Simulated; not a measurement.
**AcCl3 (ReO3 type): other levels of theory at one geometry**

Aim: keep the cell of AcCl3 (ReO3 type) fixed and change the level of theory, to see how the gap and the pressure move. The start comes from a prototype table, not from a measured structure.

Program: an electronic-structure code. Level of theory: DFT at several levels, plane waves, PAW. These are calculated values, not measurements.

3 further runs of the same task are left out: 3 that didn't finish.

## 1. Starting point

The structure is cubic, space group Pm-3m (No. 221). The conventional cell has a = 5.776 Å, b = 5.776 Å, c = 5.776 Å, α = 90.00°, β = 90.00°, γ = 90.00°. Around Ac (site symmetry m-3m) lie 6 Cl at 2.89 Å. Cl (site symmetry 4/mmm) is surrounded by 2 Ac at 2.89 Å.

As a file:

```
CELL_PARAMETERS angstrom
5.77562 0.00000 0.00000
0.00000 5.77562 0.00000
0.00000 0.00000 5.77562
ATOMIC_POSITIONS crystal
Ac 0.00000 0.00000 0.00000
Cl 0.50000 0.00000 0.00000
Cl 0.00000 0.00000 0.50000
Cl 0.00000 0.50000 0.00000
```

This cell comes from an earlier session at PBE: 48.165 Å³/atom at 0.00 GPa, on a 4×4×4 mesh, mesh gap 5.06 eV.

Levels to run: PBE+SOC; r²SCAN; PBEsol; LDA. Hardware: 2 threads of Arm Neoverse V1, shared host.

## 2. PBE+SOC

Input file input.yaml:

```yaml
crystal:
  lattice:
    - [5.7756160441, 0.0, 0.0]
    - [0.0, 5.7756160441, 0.0]
    - [0.0, 0.0, 5.7756160441]
  atoms:
    - { symbol: Ac, position: [0.0, 0.0, 0.0] }
    - { symbol: Cl, position: [0.5, 0.0, 0.0] }
    - { symbol: Cl, position: [0.0, 0.0, 0.5] }
    - { symbol: Cl, position: [0.0, 0.5, 0.0] }
basis:
  ecutwfc: 600
  ecutrho_ratio: 5
kpoints:
  mp_grid: { grid: [4, 4, 4] }
hamiltonian:
  xc: pbe
scf:
  occupations: { method: gaussian, width: 0.05 }
output:
  forces: true
  stress: true
  eigenvalues: true
  populations: true
  hubbard: { sites: [{ species: Ac, l: f }] }
  dos: { projected: true, de: 0.02 }
  write_density: true
  write_potential: true
  elf: true
  volumetric_format: npy
magnetization:
  noncollinear: true
  spin_orbit: true
```

Command:

```
$ dft run input.yaml --threads 2 --pin off --max-ram 3072MiB --backend cpu --events-out ev --progress --plain --runs-dir out
```

What it wrote:

```text
Warning: RAYON_NUM_THREADS=2 ignored (pool sized by the plan → 2); use --threads N
Ac: projections on atomic orbitals take those of the free atom [Xe 4f14] 5d10 5f0 6s2 6p6 6d1 7s2, of charge +0.00 (hamiltonian.pseudopotentials.projection_atoms); the dataset's partial waves leave at most 3.5e-5 of an orbital's norm unspanned inside its sphere
Engine: dft, aarch64-unknown-linux-gnu
Pseudopotentials: kind: paw_fr
Pseudopotential: Ac, paw, valence charge 21, recommended cutoff 590 eV (normal), Ac.paw
Pseudopotential: Cl, paw_fr, valence charge 7, recommended cutoff 420 eV (normal), Cl.paw#standard-fr
Functional definition: PBE
  parameter kappa = 0.804
  parameter beta = 0.06672455060314922
  exchange = pbe_x(kappa = kappa, mu = beta*pi^2/3)
  correlation = pbe_c(beta = beta)
non-collinear run that drives no moment, with spin-orbit: no starting moment large enough to seed its density (crystal.atoms[].spin), no starting occupations that ask for one, no magnetisation constraint and no magnetic field, so the semilocal B_xc is pinned to zero
Crystal: 4 atoms, lattice volume = 192.662 Å³
Basis set: ecut = 600 eV, 6451 PW (Γ), exchange–correlation on 108×108×108 points (8 copies of the dense FFT grid, shifted against one another)
Bands: 52, of which v1, the nominal top of the filled ones, is band 42 counted from 1 (41 counted from 0)
Symmetry: 48 space group operations + 48 with time reversal
Magnetic group: BNS 221.93 (UNI 1595), of the structure as read, at distance tolerance 5.8e-5 Å
k-points: 10 of 64
Projection manifold: j_resolved (fully-relativistic pseudo-atomic orbitals)
Non-local potential: Ac, projectors of the file, resolved by j, some branches' replaced by their own, l = 0: 3, l = 1: 6, l = 2: 6, l = 3: 6
Non-local potential: Cl, projectors of the file, l = 0: 2, l = 1: 4, l = 2: 4
PAW form: soft (Blöchl's): semilocal exchange-correlation on the pseudo side does not see the compensation charge
PAW one-centre angular grid: Ac, 590 points (default); XC on 96 Gauss nodes
PAW one-centre angular grid: Cl, 110 points (default); XC on 64 Gauss nodes
Initial density: superposition of atomic densities (chi_scale 0.1, normalization cell, long waves kept (reshape's long-wave potential 0.01 eV rms))
Initial wavefunctions: pseudopotential atomic-orbital guess
Functional: x = pbe(κ = 0.804, μ = 0.2195149727645171), c = pbe(β = 0.06672455060314922)
SCF iter   1: F=—  HF=-19291.026337 eV  |F-HF|=—  |Δ(HF+E_count)|=         —  Δρ=4.32e-2  dr2=8.62e0  dr2_m=0.00e0 (ungated)  ethr=3.10e-3  |M|=0.00e0 ∫|m|=0.00e0 μB  |m|>n=0.0e0 m-floor=0.0e0 τ_xc=0.0e0  β_m=0.30  ⟨swp⟩=23.8  Hψ=2289  notcnv=0
preconditioner: auto → Resta (q_TF=auto, 2.117 Å⁻¹)  ε∞=3.6  [insulator: Δε(μ)=2.809 eV  Ē_g=8.836 eV  σ=0.050 eV  W_gap=1.00  n_scr=26 (ndim 8)  ℏωp=14.2 eV  f_vac=0.297  D(μ)=0.00/eV (n_scr^D=0)  ε∞_Penn≈3.6]
spin=Noncollinear: Resta preconditioning applied to the charge; magnetization (m_x, m_y, m_z) channels mix plain (no charge-response kernel on spin).
SCF iter   2: F=—  HF=-19289.126020 eV  |F-HF|=—  |Δ(HF+E_count)|=    1.90e0  Δρ=2.17e-2  dr2=2.35e0  dr2_m=0.00e0 (ungated)  ethr=3.10e-3  |M|=0.00e0 ∫|m|=0.00e0 μB  |m|>n=0.0e0 m-floor=0.0e0 τ_xc=0.0e0  β_m=0.45  ⟨swp⟩=4.6  Hψ=565  notcnv=0  defer=42
SCF iter   3: F=—  HF=-19288.328023 eV  |F-HF|=—  |Δ(HF+E_count)|=   7.98e-1  Δρ=7.52e-3  dr2=2.98e-1  dr2_m=0.00e0 (ungated)  ethr=3.10e-3  |M|=0.00e0 ∫|m|=0.00e0 μB  |m|>n=0.0e0 m-floor=0.0e0 τ_xc=0.0e0  β_m=0.67  ⟨swp⟩=6.9  Hψ=624  notcnv=0  defer=48
SCF iter   4: F=—  HF=-19288.237907 eV  |F-HF|=—  |Δ(HF+E_count)|=   9.01e-2  Δρ=2.94e-3  dr2=3.27e-2  dr2_m=0.00e0 (ungated)  ethr=7.10e-4  |M|=0.00e0 ∫|m|=0.00e0 μB  |m|>n=0.0e0 m-floor=0.0e0 τ_xc=0.0e0  β_m=0.84  ⟨swp⟩=6.7  Hψ=593  notcnv=0  defer=46
SCF iter   5: F=—  HF=-19288.229228 eV  |F-HF|=—  |Δ(HF+E_count)|=   8.68e-3  Δρ=5.48e-4  dr2=1.91e-3  dr2_m=0.00e0 (ungated)  ethr=7.79e-5  |M|=0.00e0 ∫|m|=0.00e0 μB  |m|>n=0.0e0 m-floor=0.0e0 τ_xc=0.0e0  β_m=0.92  ⟨swp⟩=3.7  Hψ=489  notcnv=0  defer=42
SCF iter   6: F=—  HF=-19288.229421 eV  |F-HF|=—  |Δ(HF+E_count)|=   1.93e-4  Δρ=1.55e-4  dr2=9.61e-5  dr2_m=0.00e0 (ungated)  ethr=4.55e-6  |M|=0.00e0 ∫|m|=0.00e0 μB  |m|>n=0.0e0 m-floor=0.0e0 τ_xc=0.0e0  β_m=0.96  ⟨swp⟩=2.0  Hψ=347  notcnv=0  defer=42
SCF iter   7: F=—  HF=-19288.229609 eV  |F-HF|=—  |Δ(HF+E_count)|=   1.88e-4  Δρ=9.35e-5  dr2=3.18e-5  dr2_m=0.00e0 (ungated)  ethr=2.29e-7  |M|=0.00e0 ∫|m|=0.00e0 μB  |m|>n=0.0e0 m-floor=0.0e0 τ_xc=0.0e0  β_m=0.98  ⟨swp⟩=2.1  Hψ=431  notcnv=0  defer=42
SCF iter   8: F=—  HF=-19288.229576 eV  |F-HF|=—  |Δ(HF+E_count)|=   3.30e-5  Δρ=2.12e-5  dr2=2.14e-6  dr2_m=0.00e0 (ungated)  ethr=7.57e-8  |M|=0.00e0 ∫|m|=0.00e0 μB  |m|>n=0.0e0 m-floor=0.0e0 τ_xc=0.0e0  β_m=0.99  ⟨swp⟩=2.1  Hψ=423  notcnv=0  defer=42
SCF iter   9: F=-19288.229571 eV  HF=-19288.229571 eV  |F-HF|=2.90e-8  |Δ(HF+E_count)|=   5.10e-6  Δρ=2.79e-6  dr2=1.90e-8  dr2_m=0.00e0 (ungated)  ethr=2.38e-10  |M|=0.00e0 ∫|m|=0.00e0 μB  |m|>n=0.0e0 m-floor=0.0e0 τ_xc=0.0e0  ⟨swp⟩=34.0  Hψ=3480  notcnv=0
SCF 1 converged in 9 iterations: F = -19288.229571 eV  dr2 = 1.90e-8
WARN: The output density's exchange-correlation potential varies sharply where the density is thin. Do not read a vacuum level from v_tot or v_xc, or from such a field of the output density. On a cell that repeats whose density bears no net charge and no dipole along the vacuum's axis use v_es (v_loc + v_h of the components); under efield.dipole_correction with no amplitude use v_es + v_field, which holds any external_charges[].barrier, or the levels of the report's work_function block, which leave it out; under a non-zero efield.amplitude the vacuum is tilted and has no level; on a cell that repeats and bears such a dipole with no correction it is tilted too, and efield.dipole_correction with no amplitude gives each side of its ramp a level where efield: is served; in a cell that repeats whose density bears a net charge (total_charge, or a fill off its count) it is curved and has none; of a slab under crystal.periodic whose density bears no net charge use v_es, which has a level on each side, short of where the two are joined; of another it falls or rises all the way out and has none; of a slab beside external_charges read slab_vacuum_level instead, which it has where they leave it neutral. The grid or the basis barely resolves most such structure, and the values can differ between equally converged runs; as a rule a tighter scf.convergence.dr2_threshold does not remove it. Where the density itself ripples (under the LDA too) a higher basis.ecutwfc lessens it. The files hold the spikes' plane waves up to the density's cutoff. Files: v_tot_of_output_density and the like, and their columns of v_z.tsv (output.write_potential); v_xc_of_output_density and the like, and their columns of v_comp_z.tsv (output.write_potential_components). Measured: with its Gaussian average of σ = 0.25 Å subtracted twice, the exchange-correlation potential is over 0.1 eV at 943 of the grid points where the equally averaged density (valence and model cores) is under 1e-3 e/Å³, and 1.51 eV at the most among them, at an averaged density of 1.2e-4 e/Å³. The input density's (outcome.potential() and, of a run that writes arrays, v_tot and v_xc) is over 0.1 eV, so measured, at 1003 points of its own thin density, 3.01 eV at the most. See output.write_potential in the manual, Limitations
SCF converged after 9 iterations
Magnetization: |M| = 0.0000 μB,  M = (+0.0000, +0.0000, +0.0000) μB
Absolute magnetization: 0.0000 μB (∫|m|)
  site 0: m = (+0.0000, +0.0000, +0.0000) μB, |m| = 0.0000 μB  (R = 1.19 Å)
  site 1: m = (+0.0000, +0.0000, +0.0000) μB, |m| = 0.0000 μB  (R = 1.19 Å)
  site 2: m = (+0.0000, +0.0000, +0.0000) μB, |m| = 0.0000 μB  (R = 1.19 Å)
  site 3: m = (+0.0000, +0.0000, +0.0000) μB, |m| = 0.0000 μB  (R = 1.19 Å)
Free energy (F): -19288.229571 eV
Harris-Foulkes:  -19288.229571 eV  (|F-HF|=2.90e-8)
Internal energy: -19288.229571 eV  (E = F + TS)
E sigma→0 (E₀):  -19288.229571 eV
Fermi energy:    2.050550 eV
--- Per-component energies (eV) ---
  E_band       = -968.897852
  E_kinetic    = 881.246505
  E_local      = -6287.261626  (includes V_loc(G=0)·N_el)
  E_nonlocal   = 718.280338
  E_hartree    = 2369.929981
  E_xc         = -940.812563
  E_vxc        = -589.773923  (∫ρ·V_xc dr)
  E_paw        = -13630.919551  (= ΣΔE_a)
  E_vpaw       = -431.242035  (= ΣTr[D̂ρ^β])
  E_aug_tail   = 0.000664  (compensation charges beyond the density's cutoff)
  E_ewald      = -2398.693318
  E_smearing   = -0.000000  (= −TS)
  E_closure    = 0.000000  (closes the sum)
  Σ components = -19288.229571   (vs F -19288.229571, Δ=0.00e0)
--- Forces (eV/Å), atoms counted from 1 ---
  atom   1  Ac     0.00000000    -0.00000000     0.00000000
  atom   2  Cl     0.00000000     0.00000000    -0.00000000
  atom   3  Cl    -0.00000000    -0.00000000     0.00000000
  atom   4  Cl    -0.00000000     0.00000000    -0.00000000
  max |Σ_I F_I| component: 6.97e-29 eV/Å
--- Stress (GPa, compression-positive) ---
       -0.047194       0.000000       0.000000
        0.000000      -0.047194       0.000000
        0.000000       0.000000      -0.047194
  P = ⅓ Tr σ = -0.0472 GPa (-0.472 kbar)
--- Band table (eV; the first three rows and the last of 10) ---
  k-point 0: bands = ["-75.8336", "-75.8336", "-75.8336", "-75.8336", "-69.6702", "-69.6702", "-69.6651", "-69.6651", "-69.6651", "-69.6651", "-32.9808", "-32.9808", "-17.8412", "-17.8412", "-13.0714", "-13.0714", "-12.9858", "-12.9858", "-12.9858", "-12.9858", "-11.4653", "-11.4653", "-11.4653", "-11.4653", "-1.6365", "-1.6365", "-1.0006", "-1.0006", "-0.9529", "-0.9529", "-0.9529", "-0.9529", "-0.8675", "-0.8675", "-0.8675", "-0.8675", "-0.8087", "-0.8087", "-0.7986", "-0.7986", "-0.7986", "-0.7986", "4.5293", "4.5293", "4.5293", "4.5293", "4.7828", "4.7828", "5.1979", "5.1979", "6.4064", "6.4064"]
  k-point 1: bands = ["-75.8336", "-75.8336", "-75.8336", "-75.8336", "-69.6702", "-69.6702", "-69.6651", "-69.6651", "-69.6651", "-69.6651", "-32.9804", "-32.9804", "-17.8592", "-17.8592", "-13.2551", "-13.2551", "-13.0394", "-13.0394", "-12.9853", "-12.9853", "-11.4625", "-11.4625", "-10.9884", "-10.9884", "-2.0150", "-2.0150", "-1.2943", "-1.2943", "-1.0298", "-1.0298", "-1.0038", "-1.0038", "-0.9770", "-0.9770", "-0.9274", "-0.9274", "-0.8765", "-0.8765", "-0.8394", "-0.8394", "-0.8041", "-0.8041", "4.6122", "4.6122", "4.9912", "4.9912", "5.1968", "5.1968", "5.6158", "5.6158", "6.4384", "6.4384"]
  k-point 2: bands = ["-75.8336", "-75.8336", "-75.8336", "-75.8336", "-69.6702", "-69.6702", "-69.6651", "-69.6651", "-69.6651", "-69.6651", "-32.9801", "-32.9801", "-17.8771", "-17.8771", "-13.4194", "-13.4194", "-13.0418", "-13.0418", "-12.9847", "-12.9847", "-11.4596", "-11.4596", "-10.5554", "-10.5554", "-2.6588", "-2.6588", "-1.3649", "-1.3649", "-1.1272", "-1.1272", "-1.0497", "-1.0497", "-1.0376", "-1.0376", "-0.9501", "-0.9501", "-0.8876", "-0.8876", "-0.8549", "-0.8549", "-0.8064", "-0.8064", "4.6505", "4.6505", "5.6345", "5.6345", "5.8373", "5.8373", "6.1281", "6.1281", "6.4801", "6.4801"]
  k-point 9: bands = ["-75.8336", "-75.8336", "-75.8336", "-75.8336", "-69.6702", "-69.6702", "-69.6651", "-69.6651", "-69.6651", "-69.6651", "-32.9785", "-32.9785", "-17.9444", "-17.9444", "-13.6567", "-13.6567", "-13.6567", "-13.6567", "-12.6771", "-12.6771", "-10.2152", "-10.2152", "-10.2152", "-10.2152", "-2.7805", "-2.7805", "-2.5843", "-2.5843", "-2.5843", "-2.5843", "-1.6680", "-1.6680", "-1.6680", "-1.6680", "-1.6063", "-1.6063", "-0.4912", "-0.4912", "-0.4282", "-0.4282", "-0.4282", "-0.4282", "6.6421", "6.6421", "6.7826", "6.7826", "6.7826", "6.7826", "6.8650", "6.8650", "6.8650", "6.8650"]
--- Löwdin populations: 4 sites ---
  site symbol       q [e]
     0     Ac     20.2741
     1     Cl      7.2211
     2     Cl      7.2211
     3     Cl      7.2211
  spilling = 0.001490 (of n_electrons = 42.000000)
--- Occupation matrices: 1 shell (Löwdin-built; ε = 2.00e-2, provisional) ---
  Ac0 f_5F: site group Oh (m-3m)
  Ac0 f_5F spinor Tr n = 0.4793  λ = 0.000 0.000 0.028 0.028 0.028 0.028 0.028 0.028 0.051 0.051 0.052 0.052 0.052 0.052  [2× xyz 1.00 (A2u 1.00) E5/2u(1.00) | 6× z(x2-y2) 0.33 (T2u 1.00) G3/2u(0.67) | 6× z3 0.33 (T1u 1.00) G3/2u(0.67)]
  Tr n, λ and their labels are of the run-group-symmetrised matrices; stabiliser: 96 of 96 elements of G0×{1,Θ} (closed), max defect 2.5e-16 at τ = 4.2e-3
```

It took 44 s on 2 threads of Arm Neoverse V1, shared host; peak memory 2 GiB.

Result: volume 48.165 Å³/atom, pressure -0.05 GPa, mesh gap 4.96 eV.

The density of states, summed over windows 1 eV wide (valence-band top at zero):

```csv
from,to,total,Cl 3p,Ac 6d
-7,-6,0.00,0.00,0.00
-6,-5,0.00,0.00,0.00
-5,-4,0.00,0.00,0.00
-4,-3,0.00,0.00,0.00
-3,-2,1.31,1.03,0.15
-2,-1,4.85,4.01,0.54
-1,0,11.84,10.93,0.45
0,1,0.00,0.00,0.00
1,2,0.00,0.00,0.00
2,3,0.00,0.00,0.00
3,4,0.00,0.00,0.00
4,5,0.01,0.00,0.01
5,6,2.96,0.16,2.45
```

How the shells are filled (orbitals counted by the eigenvalues of the occupation matrices):

```csv
shell,channel,electrons,over 0.8,0.2 to 0.8,under 0.2
Ac 5f (atom 1),both spins,0.48,0,0,14
```

Density in a lattice plane of the grid's cell (edges 5.78 and 5.78 Å, at 0.000 of the third edge), which holds Ac and Cl.

Ten even steps from '0' (-0.09 e/Å³) to '9' (42.59 e/Å³):
```
221000000000000000000012
110000000000000000000001
000000000000000000000000
000000000000000000000000
000000000000000000000000
000000000000000000000000
000000000000000000000000
000000000000000000000000
000000000000000000000000
000000000000000000000000
000000000000000000000000
000000000000000000000000
000000000000000000000000
000000000000000000000000
000000000000000000000000
000000000000000000000000
000000000000000000000000
110000000000000000000001
221000000000000000000012
921000000000000000000012
```
Columns run along the first of these edges and rows up along the second, over one cell in 24 and 20 even steps from the bottom left corner. Atoms in the plane (fractional): Ac at (0.00, 0.00), Cl at (0.50, 0.00), Cl at (0.00, 0.50).

ELF in the same plane.

Ten even steps from ' ' (0.00) to '@' (0.87):
```
  ..==####==::++%%@@@@##**##@@@@%%++::==####==..
==++##%%**--..==%%@@@@@@@@@@@@@@%%==..--**%%##++
######**==....--##@@@@@@@@@@@@@@##--....==**####
++++==--..    ..==##%%@@@@@@%%##==..    ..--==++
::::....        ..==++**##**++==..        ....::
****++==--..        ::------::        ..--==++**
@@@@@@%%##++::                      ::++##%%@@@@
@@@@@@@@@@##++::                  ::++##@@@@@@@@
++##@@@@@@%%**--..              ..--**%%@@@@@@##
::++%%@@@@%%##==..              ..==##%%@@@@%%++
++##@@@@@@%%**--..              ..--**%%@@@@@@##
@@@@@@@@@@##++::                  ::++##@@@@@@@@
@@@@@@%%##++::                      ::++##%%@@@@
****++==--..        ::------::        ..--==++**
::::....        ..==++**##**++==..        ....::
++++==--..    ..==##%%@@@@@@%%##==..    ..--==++
######**==....--##@@@@@@@@@@@@@@##--....==**####
==++##%%**--..==%%@@@@@@@@@@@@@@%%==..--**%%##++
  ..==####==::++%%@@@@##**##@@@@%%++::==####==..
    ::**##==::++@@@@%%==::==%%@@@@++::==##**::  
```
Columns run along the first of these edges and rows up along the second, over one cell in 24 and 20 even steps from the bottom left corner. Atoms in the plane (fractional): Ac at (0.00, 0.00), Cl at (0.50, 0.00), Cl at (0.00, 0.50).

Both are smooth fields of the valence electrons: close to the nuclei they are not physical.

The highest ELF values outside the cores: 0.88 in the shell around Cl, 0.8 Å from Cl.

[end of part 1 of 2]
